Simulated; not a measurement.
Relaxed sheet of BeS (a trial structure of the honeycomb type), cell area A = 10.254 Å²:

```yaml
crystal:
  lattice:
    - [3.44105, 0.00000, 0.00000]
    - [-1.72052, 2.98004, 0.00000]
    - [0.00000, 0.00000, 28.00000]
  periodic: [true, true, false]
  atoms:
    - { symbol: Be, position: [0.33333, 0.66667, 0.50000] }
    - { symbol: S, position: [0.66667, 0.33333, 0.50000] }
```

Level of theory: DFT PBE+D3(BJ), scalar-relativistic, plane waves, PAW. Cutoff 420 eV; k points 9×9×1 on the computed 2-atom cell (Γ-centred); Gaussian smearing, width 0.02 eV; no spin polarisation. No periodic images along c.

Under biaxial strain, atoms relaxed, stress positive in compression; ΔE is the free energy at this smearing, of which the stress is the derivative:

```csv
strain (%),σxx (N/m),σyy (N/m),ΔE (meV/cell),thickness (Å)
-2,2.484,2.484,30.32,0.000
+2,-2.028,-2.028,27.21,0.000
```

(1) Which in-plane elastic constants follow from the stresses?

(2) Do the energies agree?

## Answers

(1) With εxx = εyy = ε the tension along x is (C11 + C12)ε. The central difference gives C11 + C12 = (2.484 − (-2.028))/0.04 = 112.8 N/m and C22 + C12 = 112.8 N/m. The layer modulus for a change of area, (C11 + C22 + 2C12)/4, is 56.4 N/m.

(2) The second difference [ΔE(−ε) + ΔE(+ε)]/(A·ε²) = (30.32 + 27.21) meV/(10.254 Å² × 0.0004) × 16.02 N/m per eV/Å² = 224.7 N/m should equal C11 + C22 + 2C12 = 225.6 N/m; they differ by 0.4 %, so the two routes agree. The stress in compression and in tension differ in size because of the third-order constants.

Wall time of the runs with 2 atoms in the input, where recorded: PBE+D3(BJ) relaxation (5 runs), 7.9 to 11 s each; PBE+D3(BJ) cell relaxation, 12 s. They ran on one thread (processor not recorded). The times give a sense of scale, and aren't a controlled comparison. The program was a development build.
